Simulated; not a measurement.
Sn₄Se₃: from a guess to a relaxed structure

Theory: DFT PBE, scalar-relativistic, plane waves, PAW. Cutoff 420 eV, Gaussian smearing, Γ-centred meshes. Cell and atoms relax first on a coarse mesh, the cell is then made exact in the group found at 0.06 to 0.08 Å, and last on a converged mesh; the steps can't lower the symmetry of their start. No spin polarisation.

This trial cell of Sn₄Se₃ was written down by chemical analogy (R-3m, No. 166). Its size is a guess.

Space group R-3m:H (No. 166). a = 4.100 Å, b = 4.100 Å, c = 38.700 Å, α = 90.00°, β = 90.00°, γ = 120.00°
```
atom  site  symmetry       x       y       z
  Sn    6c        3m  0.0000  0.0000  0.1360
  Sn    6c        3m  0.6667  0.3333  0.0433
  Se    6c        3m  0.3333  0.6667  0.0947
  Se    3a       -3m  0.0000  0.0000  0.0000
```

Formation energies are uncorrected and refer to the elements' standard structures at the same level. The references include grey tin.

Q: Where does the relaxation end?

A: The symmetry stays R-3m (No. 166). The volume per atom grows by 3.0 %, from 26.8 to 27.6 Å³. The shortest distance goes from 2.86 Å (Sn–Se) to 2.99 Å (Sn–Se). Conventional cell: a = 4.053 Å, c = 40.807 Å. Sn on its first site is surrounded by 3 Se at 2.99 Å and 3 Sn at 3.30 Å; Sn on its second site is surrounded by 6 Se at 3.00–3.01 Å; around Se on a site of symmetry 3m lie 6 Sn at 2.99–3.01 Å; Se on a site of symmetry -3m has 6 Sn at 3.00 Å.

```cif
data_structure
_symmetry_space_group_name_H-M 'R-3m:H'
_symmetry_Int_Tables_number 166
_cell_length_a 4.0528
_cell_length_b 4.0528
_cell_length_c 40.8067
_cell_angle_alpha 90.000
_cell_angle_beta 90.000
_cell_angle_gamma 120.000
_cell_volume 580.45
loop_
_atom_site_label
_atom_site_type_symbol
_atom_site_symmetry_multiplicity
_atom_site_Wyckoff_symbol
_atom_site_fract_x
_atom_site_fract_y
_atom_site_fract_z
_atom_site_occupancy
Sn1 Sn 6 c 0.33333 0.66667 0.80484 1
Sn2 Sn 6 c 0.00000 0.00000 0.71260 1
Se1 Se 6 c 0.66667 0.33333 0.75905 1
Se2 Se 3 a 0.00000 0.00000 0.00000 1
```

Q: How does it come out in energy, and is it a metal?

A:

- Energy over the elements: −0.25 eV/atom
- Gap on the 12×12×12 mesh of the 7-atom cell: 0 eV (a metal)

The last run used Gaussian smearing of 0.10 eV. The reference form of Se is held partly by dispersion forces, which this level lacks. Symmetry constrained the relaxation, so the result can be a saddle point. Another cell of the same search, in P4/nmm, lies 47 meV/atom lower, so this cell isn't the stable form at this level.

Cost: 3 of the runs behind this (PBE cell relaxation; inputs of 7 to 14 atoms) needed 2.8 to 24 min of wall time each, on one thread of Intel Xeon at 2.5 GHz (Skylake/Cascade Lake). Launch command: `dft run input.yaml --threads 1 --pin off --max-ram 2560MiB --backend cpu --events-out ev --progress --plain --runs-dir out`. The hosts were shared with other jobs. The program was a development build.
